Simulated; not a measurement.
**Fe, simple cubic: geometry optimisation**

Computed with DFT, revPBE, plane waves (420 eV) with PAW, scalar-relativistic. The PAW files were generated under PBE, with cores re-solved for the functional.

k-point mesh 13×13×13, Fermi-Dirac smearing 0.1 eV, no spin polarisation. Cell and atoms relax.

Starting structure:

```
Fe
1.0
     2.33426    0.00000    0.00000
     0.00000    2.33426    0.00000
     0.00000    0.00000    2.33426
Fe
1
Direct
  0.00000 0.00000 0.00000
```

Question: What cell does the relaxation end in?

Answer: Pm-3m with a = 2.283 Å; 11.89 Å³ per atom against 12.72 at the start (-6.5 %).

Question: How much energy does the relaxation gain?

Answer: 30.4 meV per atom.

Path of the relaxation (the plane waves are chosen anew near the end, which can shift the energy a little):

```csv
step,E − E(final) (meV/atom),V (Å³/atom),P (GPa),max force (eV/Å)
0,30.41,12.719,-11.13,0.000
1,5.59,12.244,-5.27,0.000
2,-0.46,11.847,0.74,0.000
3,-0.54,11.895,-0.04,0.000
4,0.00,11.895,0.02,0.000
```

Spin polarisation is off here; a magnetic state may lie lower.

The revPBE relaxation behind this took 2.2 s on 2 threads of Arm Neoverse V2. The host was shared, and the program was a development build.
